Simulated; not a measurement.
Cu started on a Ga site in zincblende GaAs, 64 atoms, charge +1

All numbers come from an electronic-structure code (PAW, plane waves, no spin–orbit coupling) at the single k point (¼, ¼, ¼) without its symmetry partners. The atoms were relaxed with PBEsol in a fixed cell; other functionals are single points on those atoms unless said otherwise. The valence top and gap of the host come from its small cell on a dense mesh, with the band extrema sought between the mesh points, lined up by the mean potential, PBEsol gap 0.42 eV, r²SCAN gap 0.99 eV. The charge correction uses an assumed dielectric constant of 12.9.

Cell: a = 11.320 Å, b = 11.320 Å, c = 11.320 Å, α = 90.00°, β = 90.00°, γ = 90.00°.

Nearest atoms after relaxation, from the placed atom (for vacancies from the middle of the vacant sites): As at 2.32 Å, As at 2.35 Å, As at 2.36 Å, As at 2.36 Å.

Chemical potentials μ are those of reference phases of the elements at zero temperature by the same functional (the usual solids, diamond for C, grey Sn, and the molecules H2, N2, O2, F2, Cl2, Br2 and S8).

| functional | E(defect) − E(host) − Σ nμ + q·E_VBM (eV) | monopole (eV) | alignment (eV) | formation energy at E_F = VBM (eV) | moment (μB) | wall time, shared host |
| --- | --- | --- | --- | --- | --- | --- |
| PBEsol | 1.73 | 0.14 | -0.04 | 1.83 | 1.0 | 12 s on NVIDIA GB300 (relaxation) |
| r²SCAN | 2.03 | 0.14 | -0.04 | 2.13 | 1.0 | 19 s on NVIDIA GB300 |

Problem. How does the monopole term follow by hand for this cubic cell?

Solution. q²·α·e²/(4πε₀)/(2εL) with the Madelung constant α = 2.837 and e²/4πε₀ = 14.40 eV·Å: 1 × 2.837 × 14.40 / (2 × 12.9 × 11.320) = 0.14 eV.

r²SCAN one-electron levels near the gap (the ten most localised at most), from the host's valence top, not corrected for the charge's images:

```
level (eV)  spin  filling  atoms sharing it  element of the atom with most weight
     -0.08    up     0.93              34.3                                spread
     -0.03    up     0.07              30.4                                spread
      0.02  down     0.00              24.9                                spread
      0.07  down     0.00              21.1                                spread
```

The charge may sit partly in a band of the host, at the cell's one k point and not at the band edge; then the formation energy is too high and the charge correction doesn't apply as it stands.

All elements are taken at their own reference at once; growth conditions shift these energies, within the limits that competing phases set.

One k point and a cell of this size can leave errors of several tenths of an eV in such numbers.
